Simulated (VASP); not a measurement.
# TaS2: single point with PBE+D3(BJ)

Slab: TaS2, a slab with vacuum.

```
CELL_PARAMETERS angstrom
3.31208 0.00000 0.00000
-1.65604 2.86834 0.00000
0.00000 0.00000 45.13237
ATOMIC_POSITIONS crystal
Ta 0.00000 0.00000 0.43120
Ta 0.50000 0.00000 0.56880
S 0.33661 0.67322 0.46573
S 0.33285 0.66571 0.39638
S 0.16715 0.33429 0.60362
S 0.16339 0.32678 0.53427
```

The cell was built by a generator and needn't be a form met in nature.

- Program: VASP 6.6.1
- Task: single point
- Functional: PBE
- Dispersion: D3(BJ)
- Potentials or basis: VASP PAW PBE potentials, release 64 (Ta_pv, S)
- Cutoff: 520 eV
- k mesh: 15 × 15 × 1
- Occupations: gaussian, width 0.1 eV
- Spin: no spin polarisation

```json
{
 "Largest force": "0.077 eV/Å",
 "Band gap on the k mesh": "none (metal or under the smearing width)",
 "Dispersion energy per atom": "-0.340 eV",
 "Work function of the upper face": "5.93 eV",
 "Work function of the lower face": "5.93 eV"
}
```

Forces on the atoms (eV/Å):
```
Ta   0.000  0.076 -0.008
Ta   0.000 -0.076  0.008
S    0.000  0.000  0.000
S    0.000  0.000  0.000
S    0.000  0.000  0.000
S    0.000  0.000  0.000
```

Levels at points of the mesh, in eV from the Fermi level:
```
           k point  band 20  band 21  band 22  band 23  band 24  band 25  band 26  band 27
(0.00, 0.00, 0.00)    -1.25    -1.25    -1.06     0.80     1.40     3.23     3.27     3.29
```

Run time: 16 min on 1 thread of AMD EPYC 9R45 96-Core Processor (Zen 5) (shared host), peak memory 1 GiB.

The run has no spin-orbit coupling, so splittings on Ta are missing.
